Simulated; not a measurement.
## MoS2 under strain — 97Mo nuclear quadrupole resonance

Cell: a structure deposited in the COD, relaxed with PBE at fixed cell and then changed (z stretched by 1 %, ions relaxed).

```cif
data_structure
_symmetry_space_group_name_H-M 'P 1'
_symmetry_Int_Tables_number 1
_cell_length_a 6.4485
_cell_length_b 6.4485
_cell_length_c 6.4485
_cell_angle_alpha 28.393
_cell_angle_beta 28.393
_cell_angle_gamma 28.393
_cell_volume 53.58
loop_
_atom_site_label
_atom_site_type_symbol
_atom_site_fract_x
_atom_site_fract_y
_atom_site_fract_z
_atom_site_occupancy
Mo1 Mo 0.00000 0.00000 0.00000 1
S2 S 0.24906 0.24906 0.24906 1
S3 S 0.41764 0.41764 0.41764 1
```

Sites (sets of like atoms) are named by element and the number of their first atom in this list.

Method: Kohn–Sham DFT, PBE, plane waves and PAW, scalar-relativistic, collinear spin, 420 eV cutoff, Γ-centred 16×16×16 k-points, Fermi–Dirac smearing 0.02 eV. Start moments as typed (μB): 2 on each Mo, none on the rest.

97Mo: I = 5/2, Q = 255.0 mb (year-2017 value). Static lattice, zero field.

Question: The simulated lines lie at 6.82, 13.6 MHz. What are |C_Q|, η and |V_zz| at Mo?

Answer: For I = 5/2 and η = 0 the lines are 3|C_Q|/20 and twice that; η pulls their ratio below 2. Here |C_Q| = 45.5 MHz, η = 0.00 and |V_zz| = 7.38 × 10²¹ V/m². The calculation gives V_zz negative; the lines don't show the sign. The site has 6 S at 2.40 Å.

An axis of threefold or higher order runs through Mo, so V_zz lies along it and η is zero.

Without spin–orbit coupling (the program notes it for Mo) the gradients can shift by some per cent, and by up to a factor of two, as the program warns. The start moments die out, and the run ends without spin.

Cost: the run behind this (3 atoms in its input) took 3.8 min on one thread of Intel Xeon Platinum 8488C (Sapphire Rapids), with a peak memory of 1.2 GiB. The command was `dft run input.yaml --threads 1 --pin off --max-ram 3072MiB --backend cpu --events-out ev --progress --plain --runs-dir out`. The host was shared, so the time is rough. The program was a development build.
